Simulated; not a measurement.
Level of theory: DFT PBE, scalar-relativistic, plane waves, PAW. Settings: cutoff 420 eV, Γ-centred meshes spaced at most about 0.3 Å⁻¹, and about 0.25 Å⁻¹ or finer for metals (2π included), Gaussian smearing. No spin polarisation in the final relaxations.

These are static total energies at zero pressure. All come from trial cells, and lower structures may exist.

Problem. Order these relaxed structures of HfAl₂N₃ by energy, lowest first, with the energy over the lowest of them.
A.

Space group P-3m1 (No. 164). a = 2.980 Å, b = 2.980 Å, c = 7.516 Å, α = 90.00°, β = 90.00°, γ = 120.00°
```tsv
atom	site	symmetry	x	y	z
Hf	1b	-3m.	0.0000	0.0000	0.5000
Al	2d	3m.	0.6667	0.3333	0.8436
N	2d	3m.	0.3333	0.6667	0.6944
N	1a	-3m.	0.0000	0.0000	0.0000
```

B.

Space group P-3m1 (No. 164). a = 2.972 Å, b = 2.972 Å, c = 15.788 Å, α = 90.00°, β = 90.00°, γ = 120.00°
```
atom  site  symmetry       x       y       z
  Hf    2d       3m. 0.6667  0.3333  0.9132
  Al    2d       3m. 0.6667  0.3333  0.2585
  Al    2d       3m. 0.6667  0.3333  0.5805
   N    2c       3m. 0.0000  0.0000  0.6617
   N    1a      -3m. 0.0000  0.0000  0.0000
   N    2c       3m. 0.0000  0.0000  0.8208
   N    1b      -3m. 0.0000  0.0000  0.5000
```

C.

Space group P6_3/mmc (No. 194). a = 2.965 Å, b = 2.965 Å, c = 15.778 Å, α = 90.00°, β = 90.00°, γ = 120.00°
```csv
atom,site,symmetry,x,y,z
Hf,2d,-6m2,0.6667,0.3333,0.2500
Al,4f,3m.,0.6667,0.3333,0.5803
N,2a,-3m.,0.0000,0.0000,0.0000
N,4e,3m.,0.0000,0.0000,0.3415
```

D.

Space group I4/mmm (No. 139). a = 3.050 Å, b = 3.050 Å, c = 12.828 Å, α = 90.00°, β = 90.00°, γ = 90.00°
```tsv
atom	site	symmetry	x	y	z
Hf	2b	4/mmm	0.5000	0.5000	0.0000
Al	4e	4mm	0.5000	0.5000	0.3281
N	2a	4/mmm	0.0000	0.0000	0.0000
N	4e	4mm	0.5000	0.5000	0.1754
```

Solution. A (0 meV/atom), D (111 meV/atom), B (319 meV/atom), C (339 meV/atom). Forms: A Hf and Al ordered on rock salt sites, P-3m1; D Hf and Al ordered on rock salt sites, I4/mmm; B P-3m1; C P6_3/mmc. Counting N atoms around Al and Hf (those within 1.25 times the shortest such distance or 1.15 times the sum of covalent radii; a plus sign parts nearer from farther groups): A has Hf 6, Al 6; D has Hf 6, Al 1+5; B has Hf 6, Al 6; C has Hf 6, Al 6.

These runs have no spin–orbit coupling, which can matter for Hf. Cells relaxed within their symmetry can be saddle points. Some candidate types were left out of the draw beforehand, so a known form may be missing.

Timing: 4 of the runs behind this (PBE cell relaxation; inputs of 6 to 12 atoms) took 35 s to 3.6 min of wall time each, on one thread of Arm Neoverse V2. Launch command: `dft run input.yaml --threads 1 --pin off --max-ram 2560MiB --backend cpu --events-out ev --progress --plain --runs-dir out`. The hosts were shared, so the times are rough. The program was a development build.
